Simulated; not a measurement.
Trial structure of B₃Ru, not yet relaxed:

```xyz
4
Lattice="3.4444 0.0000 0.0000 0.0000 3.4444 0.0000 0.0000 0.0000 3.2343" Properties=species:S:1:pos:R:3 pbc="T T T"
B     0.0000    1.7222    0.0000
B     1.7222    0.0000    0.0000
B     0.0000    0.0000    1.6171
Ru    1.7222    1.7222    1.6171
```

Method: DFT PBE, scalar-relativistic, plane waves, PAW. Settings: cutoff 420 eV, Γ-centred mesh 6×6×6 on the computed 4-atom cell, Gaussian smearing of 0.10 eV; no spin polarisation.

The zero of energy is the elements' standard structures at the same level; no fitted shifts are applied.

**Question.** How far from equilibrium is it?

**Answer.** The pressure is -34.6 GPa (the mean over three directions, positive in compression), the largest force is 0.00 eV/Å (symmetry fixes the atoms), and the energy is +1.01 eV/atom against the elements. The shortest distance is 2.36 Å.

**Question.** Is it a good guess?

**Answer.** A fair one: relaxing gains about 0.19 eV/atom (the start's value is from the coarse mesh, so the gain is rough) in 16 ionic steps and ends at +0.83 eV/atom on the finer mesh. The symmetry goes from P4/mmm (No. 123) to Pm-3m (No. 221). The end has the Cu3Au (L1_2) type. The volume per atom shrinks by 15.3 %, from 9.6 to 8.1 Å³. The shortest distance goes from 2.36 Å (B–Ru and B–B) to 2.26 Å (B–Ru and B–B). Conventional cell: a = 3.191 Å. Around B lie 4 Ru at 2.26 Å and 8 B at 2.26 Å; around Ru lie 12 B at 2.26 Å.

The last run used a 14×14×16 mesh (in the run's order of axes) for its 4-atom cell and Gaussian smearing of 0.10 eV. The relaxation can't lower the symmetry of the start, and the grade says only how near the guess is to its own end. A structure relaxed within its symmetry needn't be a true minimum. Another cell of B3Ru relaxed alike, in P-6m2, lies 0.98 eV/atom lower, so this cell isn't the stable form at this level.

Wall-clock times with 4 atoms in the input, where recorded: PBE single point (2 runs), 1.5 to 5.9 s each; PBE cell relaxation (3 runs), 8.4 s to 1.9 min each. They ran on one thread of Arm Neoverse V1. Launch command: `dft run input.yaml --threads 1 --pin off --max-ram 2560MiB --backend cpu --events-out ev --progress --plain --runs-dir out`. Each time covers all that its run computed. The hosts were shared, so the times are rough. The program was a development build.
